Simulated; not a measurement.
B₄SbP₃ as one 8-atom ordering (R3m) on the zincblende lattice, relaxed with r2SCAN. The symmetry is R3m (No. 160, trigonal); a = 3.340 Å, c = 32.826 Å in the conventional setting, 13.21 Å³ an atom. P has 4 B at 1.92–2.03 Å; P has 4 B at 1.96–2.03 Å; P has 4 B at 1.97–2.02 Å; Sb has 4 B at 2.13–2.29 Å; B has 4 P at 1.96–2.03 Å; B has 4 P at 1.97–2.03 Å; B has 3 P at 2.02 Å and 1 Sb at 2.29 Å; B has 1 P at 1.92 Å and 3 Sb at 2.13 Å.

```
CELL_PARAMETERS angstrom
1.66978 0.96405 10.94196
-1.66978 0.96405 10.94196
0.00000 -1.92809 10.94196
ATOMIC_POSITIONS crystal
P 0.00351 0.00351 0.00351
P 0.74944 0.74944 0.74944
P 0.49544 0.49544 0.49544
Sb 0.25061 0.25061 0.25061
B 0.68960 0.68960 0.68960
B 0.43547 0.43547 0.43547
B 0.18086 0.18086 0.18086
B 0.94507 0.94507 0.94507
```

3 runs of the program on this cell differ in the functional (and in the settings that go with it). Levels are in eV from each run's valence top; v1 is the last filled band, c1 the first empty one.

Run A, mean stress -1.6 GPa (compression positive):

| point | v4 | v3 | v2 | v1 | c1 | c2 |
| --- | --- | --- | --- | --- | --- | --- |
| Γ | -2.01 | -1.20 | 0.00 | 0.00 | 3.13 | 3.47 |
| T | -1.90 | -1.90 | -0.11 | -0.11 | 3.13 | 3.47 |
| H₂ | -5.09 | -5.07 | -4.58 | -4.01 | 2.94 | 3.14 |
| L | -4.32 | -4.01 | -3.71 | -2.56 | 1.62 | 2.20 |

Run B, mean stress -1.5 GPa (compression positive):

| point | v4 | v3 | v2 | v1 | c1 | c2 |
| --- | --- | --- | --- | --- | --- | --- |
| Γ | -1.99 | -1.20 | 0.00 | 0.00 | 2.45 | 2.79 |
| T | -1.88 | -1.88 | -0.11 | -0.11 | 2.45 | 2.79 |
| H₂ | -5.03 | -5.00 | -4.53 | -3.97 | 2.26 | 2.46 |
| L | -4.26 | -3.96 | -3.66 | -2.52 | 0.94 | 1.51 |

Run C, mean stress 0.0 GPa (compression positive):

| point | v4 | v3 | v2 | v1 | c1 | c2 |
| --- | --- | --- | --- | --- | --- | --- |
| Γ | -1.89 | -1.12 | 0.00 | 0.00 | 1.91 | 2.24 |
| T | -1.79 | -1.79 | -0.13 | -0.13 | 1.91 | 2.23 |
| H₂ | -4.81 | -4.79 | -4.32 | -3.84 | 1.82 | 1.98 |
| L | -4.07 | -3.83 | -3.51 | -2.42 | 0.48 | 1.06 |

Problem. Match the runs to r2SCAN, HSE06, PBE0.

Solution. A is PBE0, B is HSE06, C is r2SCAN. In order of the gap: r2SCAN 0.29, HSE06 0.74, PBE0 1.41 eV. The stress vanishes for r2SCAN, which relaxed the cell.

No spin polarisation and no zero-point or thermal motion; the cell was built from a prototype and may be hypothetical.

Spin-orbit coupling is left out, which matters wherever the heavy atoms make up the band edges.

The program warns that its thresholds are loose for a hybrid's stress.

Wall time of the runs with 8 atoms in the input: PBE band structure, 6.9 s; r2SCAN single point, 14 s; PBE relaxation, 41 s; r2SCAN relaxation, 43 s; PBE0 single point, 3.9 min; HSE06 single point, 4.2 min. They ran on 4 threads of Arm Neoverse V2. Launch command: `dft run input.yaml --threads 4 --pin off --max-ram 6451MiB --backend cpu --events-out ev --progress --plain --runs-dir out`. Each time covers all that its run computed. The hosts were shared, so the times are rough. The program was a development build.
